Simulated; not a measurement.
This input for YS in the CsCl-type structure was spoiled on purpose:

```yaml
crystal:
  lattice:
    - [1.80201077, 0.0, 0.0]
    - [0.0, 1.80201077, 0.0]
    - [0.0, 0.0, 1.80201077]
  atoms:
    - { symbol: "Y", position: [0.0, 0.0, 0.0] }
    - { symbol: S, position: [0.5, 0.5, 0.5] }
basis:
  ecutwfc: 500
  ecutrho_ratio: 4
kpoints:
  mp_grid: { grid: [10, 10, 10] }
hamiltonian:
  xc: r2scan
scf:
  occupations: { method: gaussian, width: 0.05 }
  max_iter: 50
output:
  forces: true
  stress: true
```

Launched as:
```sh
dft run input.yaml --threads 2 --pin off --max-ram 2662MiB --backend cpu --events-out ev --progress --plain --runs-dir out
```

What the program printed:

```
SCF iter   1: F=—  HF=-4716.698495 eV  |F-HF|=—  |Δ(HF+E_count)|=         —  Δρ=2.27e0  dr2=1.65e2  dr2_τ=3.04e1
SCF iter   2: F=—  HF=-4628.524360 eV  |F-HF|=—  |Δ(HF+E_count)|=    8.82e1  Δρ=9.80e-1  dr2=3.14e1  dr2_τ=4.23e0
SCF iter   3: F=—  HF=-4620.062644 eV  |F-HF|=—  |Δ(HF+E_count)|=    8.46e0  Δρ=2.30e-1  dr2=7.06e-1  dr2_τ=6.23e-1
SCF iter   4: F=—  HF=-4619.754152 eV  |F-HF|=—  |Δ(HF+E_count)|=   3.08e-1  Δρ=1.87e-2  dr2=3.57e-3  dr2_τ=1.03e-2
SCF iter   5: F=—  HF=-4619.754525 eV  |F-HF|=—  |Δ(HF+E_count)|=   3.72e-4  Δρ=4.10e-3  dr2=1.61e-4  dr2_τ=2.55e-4
SCF iter   6: F=—  HF=-4619.754549 eV  |F-HF|=—  |Δ(HF+E_count)|=   2.42e-5  Δρ=3.36e-4  dr2=1.49e-6  dr2_τ=9.92e-7
SCF iter   7: F=—  HF=-4619.754550 eV  |F-HF|=—  |Δ(HF+E_count)|=   1.63e-6  Δρ=1.74e-5  dr2=6.18e-9  dr2_τ=1.05e-9
SCF iter   8: F=-4619.754550 eV  HF=-4619.754550 eV  |F-HF|=1.09e-11  |Δ(HF+E_count)|=   1.91e-9  Δρ=1.25e-6  dr2=2.69e-11  dr2_τ=4.36e-12
```

```
SCF 1 converged in 8 iterations: F = -4619.754550 eV  dr2 = 2.69e-11
SCF converged after 8 iterations
Free energy (F): -4619.754550 eV
E sigma→0 (E₀):  -4619.753483 eV
Entropy (-TS):   -0.002134 eV (-1.067 meV/atom)
Fermi energy:    83.587162 eV
--- Forces (eV/Å), atoms counted from 1 ---
  atom   1  Y      0.00000000     0.00000000     0.00000000
  atom   2  S      0.00000000     0.00000000     0.00000000
--- Stress (GPa, compression-positive) ---
     6982.275266       0.000000       0.000000
        0.000000    6982.275266       0.000000
        0.000000       0.000000    6982.275266
  P = ⅓ Tr σ = 6982.2753 GPa (69822.753 kbar)
```

Problem. What is wrong with it?

Solution. A lattice far too small. Against the sound input: crystal.lattice: [[1.80201077, 0.0, 0.0], [0.0, 1.80201077, 0.0], [0.0, 0.0, 1.80201077]] (the cap on iterations is only a precaution).

The run converged all the same; its pressure of 6982 GPa shows the fault against the sound run's. Its energy lies 74756 meV/atom from the sound one. It ran for 0.83 s on 2 threads of Arm Neoverse V2 (shared host), peak memory 0.26 GiB. The run before the change (r²SCAN, 500 eV, 10×10×10 mesh) gave:

| run | P (GPa) | gap on the mesh (eV) | cell moment (μB) | largest force component (eV/Å) |
| --- | --- | --- | --- | --- |
| sound | -0.1 | metal | – | 0.000 |
| spoiled | 6982.3 | metal | – | 0.000 |

The start was a prototype's sites filled with these elements. The Crystallography Open Database lists the compound in space group Fm-3m (rock salt), so this is a trial structure.

Of that run: The cell is a metal with an odd number of electrons, and spin polarisation wasn't tried.
